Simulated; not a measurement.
Structures of Al₃As: which is lowest?

Plane-wave DFT with scalar-relativistic PAW potentials, cutoff 420 eV, Γ-centred meshes chosen by cell and gap, Gaussian smearing with energies taken to zero width. Every cell was relaxed (cell and atoms) in a run of its own, within the symmetry of its start. Functional: PBE.

Relaxed structures (starts from databases or built by putting these elements on another compound's sites):
A. I4/mmm, 4 atoms in the computed cell, a = 4.050 Å, c = 8.507 Å; sites (symmetry × multiplicity) Al -4m2 × 4 + 4/mmm × 2, As 4/mmm × 2; start: built
B. Pm-3n, 8 atoms in the computed cell, a = 5.223 Å; sites (symmetry × multiplicity) Al -4m.2 × 6, As m-3. × 2; start: built
C. Pm-3m, 4 atoms in the computed cell, a = 4.128 Å; sites (symmetry × multiplicity) Al 4/mm.m × 3, As m-3m × 1; start: built
D. R-3c, 8 atoms in the computed cell, a = 6.239 Å, c = 13.541 Å; sites (symmetry × multiplicity) Al .2 × 18, As -3. × 6; start: built
E. P6_3/mmc, 8 atoms in the computed cell, a = 4.634 Å, c = 8.174 Å; sites (symmetry × multiplicity) Al -6m2 × 2 + 3m. × 4, As -6m2 × 2; start: built

Question: Rank them by energy. Could pressure change the order?

Answer:
| structure | group | E − E(lowest) (meV/atom) | V (Å³/atom) | gap on mesh (eV) |
| --- | --- | --- | --- | --- |
| D | R-3c | 0.0 | 19.02 | 0.00 |
| A | I4/mmm | 51 | 17.44 | 0.00 |
| C | Pm-3m | 55 | 17.59 | 0.00 |
| B | Pm-3n | 125 | 17.81 | 0.00 |
| E | P6_3/mmc | 212 | 19.00 | 0.00 |

D is lowest, 51 meV/atom under A. A is denser by 1.57 Å³/atom, so pressure favours it: ΔE/ΔV, with ΔE in eV and 1 eV/Å³ = 160.2 GPa, gives about 5 GPa for equal enthalpy if both cells were rigid, a rough figure since the two compress differently. Other structures may lie lower than all of these, and vibrations aren't counted.

Timing: 5 timed runs behind this (PBE cell relaxation; inputs of 4 to 8 atoms) took 11 s to 2 min of wall time each (median 25 s), on one thread of Intel Xeon 6975P-C (Granite Rapids). Launch command: `dft run input.yaml --threads 1 --pin off --max-ram 2560MiB --backend cpu --events-out ev --progress --plain --runs-dir out`. The hosts were shared, and the program was a development build.
